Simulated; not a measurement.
# ScF$_{3}$: settings compared

The command:

```bash
dft run input.yaml --threads 1 --pin off --max-ram 2560MiB --backend cpu --events-out ev --progress --plain --runs-dir out
```

input.yaml:

```yaml
crystal:
  lattice:
    - [5.602143, 0.0, 0.0]
    - [-2.801071, 4.851599, 0.0]
    - [-2.801071, 1.617196, 4.68825]
  atoms:
    - { symbol: F, position: [0.8103, 0.75, 0.75] }
    - { symbol: F, position: [0.25, 0.3103, 0.75] }
    - { symbol: F, position: [0.6897, 0.1897, 0.75] }
    - { symbol: F, position: [0.1897, 0.25, 0.25] }
    - { symbol: F, position: [0.75, 0.6897, 0.25] }
    - { symbol: F, position: [0.3103, 0.8103, 0.25] }
    - { symbol: Sc, position: [0.0, 0.0, 0.0] }
    - { symbol: Sc, position: [0.5, 0.5, 0.5] }
  symmetry: { tolerance: 0.0003 }
kpoints:
  mp_grid: { grid: [4, 4, 4], shift: [0, 0, 0] }
magnetization:
  spin_polarized: false
scf:
  occupations: { method: fermi_dirac }
hamiltonian:
  pseudopotentials: { kind: paw }
  xc: pbe
basis:
  ecutwfc: 420
output:
  forces: true
  stress: true
  eigenvalues: true
  write_density: true
  write_potential: true
  elf: true
  volumetric_format: npy
```

Origin of the cell: a known structure type with other elements, at an estimated volume, so it need not be a known compound.

The smearing width isn't typed, so it takes its default of 0.1 eV.

Output of this run (shortened):

```
Warning: crystal.lattice misses the space group found at crystal.symmetry.tolerance 3.0e-4 in a digit that the deck types, which is why this is a warning: making the lattice exact moves one o […]
Pseudopotentials: kind: paw
Pseudopotential: F, paw, valence charge 7, recommended cutoff 420 eV (normal), F.paw
Pseudopotential: Sc, paw, valence charge 11, recommended cutoff 420 eV (normal), Sc.paw
Functional definition: PBE
  exchange = pbe_x(kappa = kappa, mu = beta*pi^2/3)
  correlation = pbe_c(beta = beta)
Crystal: 8 atoms, lattice volume = 127.424 Å³
Basis set: ecut = 420 eV, 2493 PW (Γ), exchange–correlation on 80×80×80 points (8 copies of the dense FFT grid, shifted against one another)
Bands: 40, of which v1, the nominal top of the filled ones, is band 32 counted from 1 (31 counted from 0)
Symmetry: 12 space group operations
Space group: R-3c (ITA 167), of the structure as read, at distance tolerance 1.5e-3 Å
[… 5 lines left out …]
Initial density: superposition of atomic densities (neutral atoms: chi_scale 0, normalization atom), corrected by the library's trained network
Functional: x = pbe(κ = 0.804, μ = 0.219515), c = pbe(β = 0.066725)
SCF iter   1: F=—  HF=-9136.891527 eV  Δρ=5.83e-4  dr2=1.93e-4
SCF iter   2: F=—  HF=-9136.891792 eV  Δρ=3.20e-4  dr2=7.37e-5
SCF iter   3: F=—  HF=-9136.892007 eV  Δρ=8.22e-5  dr2=6.21e-6
SCF iter   4: F=—  HF=-9136.892008 eV  Δρ=4.27e-5  dr2=1.82e-6
SCF iter   5: F=—  HF=-9136.892008 eV  Δρ=1.75e-5  dr2=2.67e-7
SCF iter   6: F=-9136.892008 eV  HF=-9136.892008 eV  Δρ=7.01e-6  dr2=3.36e-8
SCF 1 converged in 6 iterations: F = -9136.892008 eV  dr2 = 3.36e-8
SCF converged after 6 iterations
Free energy (F): -9136.892008 eV
Harris-Foulkes:  -9136.892008 eV  (|F-HF|=1.54e-8)
Internal energy: -9136.892008 eV  (E = F + TS)
E sigma→0 (E₀):  -9136.892008 eV
Fermi energy:    3.070534 eV
--- Per-component energies (eV) ---
  E_band       = -770.127974
  E_kinetic    = 1762.851527
  E_local      = -6547.746596  (includes V_loc(G=0)·N_el)
  E_nonlocal   = 593.558679
  E_hartree    = 2459.238872
  E_xc         = -690.121995
  E_vxc        = -875.222427  (∫ρ·V_xc dr)
  E_paw        = -3110.323579  (= ΣΔE_a)
  E_vpaw       = -622.065186  (= ΣTr[D̂ρ^β])
  E_aug_tail   = 0.012610  (compensation charges beyond the density's cutoff)
  E_ewald      = -3604.361525
  E_smearing   = -0.000000  (= −TS)
  Σ components = -9136.892008   (vs F -9136.892008, Δ=0.00e0)
--- Forces (eV/Å), atoms counted from 1 ---
  atom   1  F     -0.000458     0.000000     0.000000
  atom   2  F      0.000229    -0.000397    -0.000000
  atom   3  F      0.000229     0.000397     0.000000
  atom   4  F      0.000458    -0.000000    -0.000000
  atom   5  F     -0.000229     0.000397     0.000000
  atom   6  F     -0.000229    -0.000397    -0.000000
  atom   7  Sc    -0.000000     0.000000     0.000000
  atom   8  Sc     0.000000     0.000000    -0.000000
  max |Σ_I F_I| component: 4.34e-19 eV/Å
--- Stress (GPa, compression-positive) ---
        1.079439       0.000000      -0.000000
        0.000000       1.079439       0.000000
       -0.000000       0.000000       1.001231
  P = ⅓ Tr σ = 1.0534 GPa (10.534 kbar)
```

The same input was run again with these changes:

1. `kpoints.mp_grid.grid` [4, 4, 4] → [2, 2, 2]; typed moments: none
2. `hamiltonian.xc` pbe → lda; `scf.lower_state_search` default → light
3. `basis.ecutrho_ratio` default → 12; `hamiltonian.xc` pbe → lda
4. `magnetization` { spin_polarized: false } → { spin_polarized: true } (starts: ferro); typed moments: F1 1, F2 3, F3 2, F4 3, F5 2, F6 3, Sc7 1, Sc8 1

```tsv
run	end	SCF iterations	P (GPa)	max force component (eV/Å)	moment (μB)	ΔE(σ→0) (meV/atom)
base	converged	6	1.05	0.000	–	0
1	converged	6	1.09	0.002	–	1.12
2	converged	7	-5.59	0.175	–	–
3	converged	7	-5.59	0.175	–	–
4	converged	11	1.05	0.000	0.00	0.00
```

Energies are compared only where functional, datasets, charge and starting cell are the same.

Run 4: a starting moment was lost; typed moments were cut to what the open shells hold.

The base run took 4.6 s of wall time on 1 CPU thread(s) of a shared host, from the program's own first density.
